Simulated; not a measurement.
**Computed properties of AuCl**

```
CELL_PARAMETERS angstrom
0.00000 3.01140 3.01140
3.01140 0.00000 3.01140
3.01140 3.01140 0.00000
ATOMIC_POSITIONS crystal
Au 0.00000 0.00000 0.00000
Cl 0.25000 0.25000 0.25000
```

Atoms are numbered in the order listed.

The cell was built from the zincblende type and relaxed in the same program, and has space group F-43m; it needn't be a known or the stable phase.

Spin–orbit coupling is left out, though it moves levels of the heavy atoms by tenths of an eV or more.

All numbers are computed: DFT, PBE, all-electron LAPW, scalar-relativistic; DFT, PBE, PAW with the program's default frozen-core files, scalar-relativistic.

For LAPW: a Γ-centred 13×13×13 k mesh, Fermi–Dirac smearing of 0.08 eV, basis error target 0.25 meV/atom, no spin polarisation. PAW takes a cutoff of 420 eV at this cell. The runs share mesh, smearing and spin set-up. Values come from LAPW unless marked.

```json
{"Band gap": "none at this level of theory (metallic, semimetallic, or a small gap that the functional closes)", "Density of states at the Fermi level (0.2 eV bin)": "0.04 states/eV per cell", "Löwdin charges (with 0.13 e of the cell spilling out of the atomic basis, so their sizes and signs hang on that basis)": "Au1 0.50, Cl2 -0.37 e", "Bader charges (from the PAW run)": "Au1 +0.37, Cl2 -0.37 e", "Volume per atom": "27.31 Å³", "Pressure at this cell": "0.02 GPa"}
```

Of two timed runs behind this (inputs of 2 atoms), the shorter took 21 s of wall time and the longer 65 s, on one thread of Arm Neoverse V2. Launch command: `dft run input.yaml --threads 1 --pin off --max-ram 2048MiB --backend cpu --events-out ev --progress --plain --runs-dir out`. The hosts were shared with other jobs. The program was a development build.
